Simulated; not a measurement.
All cells: G0W0@PBE, full frequency by contour deformation, all-electron datasets in plane waves (scalar-relativistic, Gaussian nuclei); response cutoff 200 eV, empty bands to 200 eV, primitive cells on a 4×4×4 mesh, no spin-orbit coupling. Band edges are those of the mesh. The mesh is coarse, the sums aren't at the basis limit and many cells are compressed or hypothetical, so the values aren't those of the ambient crystals.

(1) Order these cells by the G0W0 gap between the Kohn-Sham band edges, smallest first.
A.
```
CELL_PARAMETERS angstrom
0.00000 3.03300 3.03300
3.03300 0.00000 3.03300
3.03300 3.03300 0.00000
ATOMIC_POSITIONS crystal
O 0.00000 0.00000 0.00000
Rb 0.25000 0.25000 0.25000
Rb 0.75000 0.75000 0.75000
```
B.
```xyz
2
Lattice="0.0000 2.0130 2.0130 2.0130 0.0000 2.0130 2.0130 2.0130 0.0000" Properties=species:S:1:pos:R:3 pbc="T T T"
Li    0.0000    0.0000    0.0000
F     2.0130    2.0130    2.0130
```
C.
```cif
data_structure
_symmetry_space_group_name_H-M 'P 1'
_symmetry_Int_Tables_number 1
_cell_length_a 4.4689
_cell_length_b 4.4689
_cell_length_c 4.4689
_cell_angle_alpha 60.000
_cell_angle_beta 60.000
_cell_angle_gamma 60.000
_cell_volume 63.11
loop_
_atom_site_label
_atom_site_type_symbol
_atom_site_fract_x
_atom_site_fract_y
_atom_site_fract_z
_atom_site_occupancy
Ba1 Ba 0.00000 0.00000 0.00000 1
S1 S 0.50000 0.50000 0.50000 1
```
D.
```
CELL_PARAMETERS angstrom
1.35100 0.78000 4.56767
-1.35100 0.78000 4.56767
0.00000 -1.56000 4.56767
ATOMIC_POSITIONS crystal
Al 0.00000 0.00000 0.00000
Li 0.50000 0.50000 0.50000
O 0.25000 0.25000 0.25000
O 0.75000 0.75000 0.75000
```
E.
```
CELL_PARAMETERS angstrom
0.00000 2.48160 2.48160
2.48160 0.00000 2.48160
2.48160 2.48160 0.00000
ATOMIC_POSITIONS crystal
Na 0.00000 0.00000 0.00000
Cl 0.50000 0.50000 0.50000
```

## Answers

(1) C (3.46 eV), A (3.86 eV), D (9.63 eV), E (9.90 eV), B (13.48 eV).

Model cells at fixed atoms, which needn't be the relaxed known crystals.
